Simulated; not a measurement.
An input:

```yaml
crystal:
  lattice:
    - [2.5202818665, 0.0, 0.0]
    - [-1.2601409332, 2.1826281211, 0.0]
    - [0.0, 0.0, 8.2331784202]
  atoms:
    - { symbol: Cu, position: [1.0, 1.0, 0.0] }
    - { symbol: Cu, position: [1.0, 1.0, 0.5] }
    - { symbol: Cu, position: [0.3333333333, 0.6666666667, 0.25] }
    - { symbol: Cu, position: [0.6666666667, 0.3333333333, 0.75] }
hamiltonian:
  xc: pbesol
  pseudopotentials:
    kind: paw
    paw:
      Cu: "pseudopotentials/Cu.paw"
basis:
  ecutwfc: 420
  fft_grid_basis: typed
kpoints:
  mp_grid: { grid: [19, 19, 5], shift: [0, 0, 0] }
magnetization:
  spin_polarized: false
scf:
  occupations: { method: fermi_dirac, width: 0.1 }
output:
  write_density: true
  write_potential: true
  elf: true
  volumetric_format: npy
```

Terminal output

```
Warning: the record states the generating functional pbe (its physics header spells it `PBE`), which answers neither for hamiltonian.xc's functional nor for the pbesol family's — results may be inconsistent (PPs are generated against a specific XC)
Engine: dft, x86_64-unknown-linux-gnu
Pseudopotentials: kind: paw
Pseudopotential: Cu, paw, valence charge 19, recommended cutoff 420 eV (normal) 
Functional definition: PBEsol
  exchange = pbesol_x
  correlation = pbesol_c
Crystal: 4 atoms, lattice volume = 45.289 Å³
Basis set: ecut = 420 eV, 909 PW (Γ)
Bands: 46, of which v1, the nominal top of the filled ones, is band 38 counted from 1 (37 counted from 0)
Symmetry: 24 space group operations
Space group: P63/mmc (ITA 194), of the structure as read, at distance tolerance 3.6e-5 Å
k-points: 120 of 1805
Non-local potential: Cu, projectors of the file, l = 0: 3, l = 1: 2, l = 2: 3, l = 3: 1
PAW form: soft (Blöchl's): semilocal exchange-correlation on the pseudo side does not see the compensation charge
PAW frozen core: Cu, regenerated for the run's functional, and the local potential with it (the file was generated under x = pbe(κ = 0.804, μ = 0.2195149727645171), c = pbe(β = 0.06672455060314922))
PAW one-centre angular grid: Cu, 590 points (default); XC on 64 Gauss nodes
Initial density: superposition of atomic densities (neutral atoms: chi_scale 0, normalization atom), corrected by the library's trained network
Initial wavefunctions: pseudopotential atomic-orbital guess
Functional: x = pbesol(κ = 0.804, μ = 0.12345679012345678), c = pbesol(β = 0.046)
SCF iter   1: F=—  HF=-26355.120561 eV  |F-HF|=—  |Δ(HF+E_count)|=         —  Δρ=2.17e-2  dr2=1.11e-1  ethr=1.77e-3  ⟨swp⟩=5.2  Hψ=17218  notcnv=0  defer=156
SCF iter   2: F=—  HF=-26355.096709 eV  |F-HF|=—  |Δ(HF+E_count)|=   2.39e-2  Δρ=2.48e-3  dr2=1.82e-3  ethr=1.46e-4  ⟨swp⟩=2.0  Hψ=9476  notcnv=0  defer=223
SCF iter   3: F=—  HF=-26355.095666 eV  |F-HF|=—  |Δ(HF+E_count)|=   1.04e-3  Δρ=2.48e-3  dr2=1.83e-3  ethr=2.39e-6  ⟨swp⟩=2.9  Hψ=10747  notcnv=0  defer=223
SCF iter   4: F=—  HF=-26355.094998 eV  |F-HF|=—  |Δ(HF+E_count)|=   6.67e-4  Δρ=2.58e-4  dr2=1.45e-5  ethr=2.39e-6  ⟨swp⟩=2.4  Hψ=7406  notcnv=0  defer=223
SCF iter   5: F=—  HF=-26355.095048 eV  |F-HF|=—  |Δ(HF+E_count)|=   4.93e-5  Δρ=6.35e-5  dr2=2.34e-6  ethr=1.91e-8  ⟨swp⟩=2.0  Hψ=9887  notcnv=0  defer=223
SCF iter   6: F=—  HF=-26355.095047 eV  |F-HF|=—  |Δ(HF+E_count)|=   3.59e-7  Δρ=1.55e-5  dr2=2.59e-7  ethr=3.08e-9  ⟨swp⟩=2.0  Hψ=7298  notcnv=0  defer=223
SCF iter   7: F=-26355.095047 eV  HF=-26355.095047 eV  |F-HF|=6.92e-8  |Δ(HF+E_count)|=   7.76e-8  Δρ=1.10e-5  dr2=5.43e-8  ethr=1.32e-10  ⟨swp⟩=7.0  Hψ=16698  notcnv=0
SCF 1 converged in 7 iterations: F = -26355.095047 eV  dr2 = 5.43e-8
SCF converged after 7 iterations
Free energy (F): -26355.095047 eV
Harris-Foulkes:  -26355.095047 eV  (|F-HF|=6.92e-8)
Internal energy: -26355.055937 eV  (E = F + TS)
E sigma→0 (E₀):  -26355.075492 eV
Entropy (-TS):   -0.039110 eV (-9.777 meV/atom)
Fermi energy:    17.529643 eV
--- Per-component energies (eV) ---
  E_band       = -1383.471670
  E_kinetic    = 1202.511897
  E_local      = -15885.893118  (includes V_loc(G=0)·N_el)
  E_nonlocal   = 1564.112916
  E_hartree    = 6996.412460
  E_xc         = -357.601426
  E_vxc        = -463.551935  (∫ρ·V_xc dr)
  E_paw        = -6503.068853  (= ΣΔE_a)
  E_vpaw       = -1793.473845  (= ΣTr[D̂ρ^β])
  E_aug_tail   = 0.000962  (compensation charges beyond the density's cutoff)
  E_ewald      = -13372.355583
  E_core_change = 0.824809  (= ΣΔE_core)
  E_smearing   = -0.039110  (= −TS)
  E_closure    = 0.000000  (closes the sum)
  Σ components = -26355.095047   (vs F -26355.095047, Δ=0.00e0)
--- Band table (eV; the first three rows and the last of 120) ---
  k-point 0: bands = ["-94.8507", "-94.8437", "-94.8404", "-94.8334", "-52.4266", "-52.3642", "-52.3612", "-52.3230", "-52.3230", "-52.3150", "-52.3150", "-52.3115", "-52.3115", "-52.3036", "-52.3036", "-52.2983", "7.7344", "9.9179", "9.9216", "12.1550", "14.0883", "14.0965", "14.3422", "14.3422", "14.3550", "14.3550", "14.3683", "14.5428", "14.5428", "14.5796", "14.5796", "15.1035", "15.1035", "15.3615", "15.3615", "15.5392", "15.5392", "15.8442", "15.8442", "16.2971", "21.4574", "30.2458", "30.2463", "39.0126", "39.7251", "39.8445"]
  k-point 1: bands = ["-94.8503", "-94.8452", "-94.8390", "-94.8338", "-52.4235", "-52.3826", "-52.3428", "-52.3226", "-52.3226", "-52.3167", "-52.3167", "-52.3098", "-52.3098", "-52.3040", "-52.3040", "-52.3015", "7.8286", "9.1806", "10.7102", "12.0973", "14.1313", "14.1636", "14.3479", "14.3555", "14.3555", "14.3703", "14.3703", "14.5214", "14.5214", "14.5564", "14.5564", "15.1301", "15.1301", "15.3298", "15.3298", "15.5830", "15.5830", "15.8217", "15.8217", "15.8814", "22.1100", "27.8508", "32.7709", "39.0673", "39.5388", "39.9178"]
  k-point 2: bands = ["-94.8491", "-94.8473", "-94.8368", "-94.8350", "-52.4145", "-52.4004", "-52.3249", "-52.3212", "-52.3212", "-52.3192", "-52.3192", "-52.3106", "-52.3074", "-52.3074", "-52.3053", "-52.3053", "8.1083", "8.5650", "11.4156", "11.8815", "14.2111", "14.2911", "14.3895", "14.3895", "14.4033", "14.4033", "14.4629", "14.4820", "14.4820", "14.5041", "14.5041", "15.0889", "15.1932", "15.1932", "15.2659", "15.2659", "15.6711", "15.6711", "15.7591", "15.7591", "23.6532", "25.6280", "35.3845", "37.9926", "39.2249", "39.4852"]
  k-point 119: bands = ["-94.8311", "-94.8310", "-94.8277", "-94.8277", "-52.4041", "-52.4030", "-52.3990", "-52.3925", "-52.3844", "-52.3830", "-52.3731", "-52.3710", "-52.3408", "-52.3353", "-52.3327", "-52.3312", "13.2158", "13.2209", "13.2567", "13.2695", "13.4293", "13.4556", "13.5016", "13.5477", "14.0982", "14.1304", "14.1627", "14.1800", "14.9275", "14.9399", "15.2752", "15.2973", "15.7031", "15.7541", "15.8436", "15.8454", "20.1106", "20.4069", "21.5571", "21.6380", "21.9277", "22.2482", "24.2836", "24.7630", "25.9264", "26.5180"]
```

Timing: the run behind this (4 atoms in its input) needed 6.3 s of wall time on 2 threads of Intel Xeon Platinum 8488C (Sapphire Rapids). The host was shared, and the program was a development build.
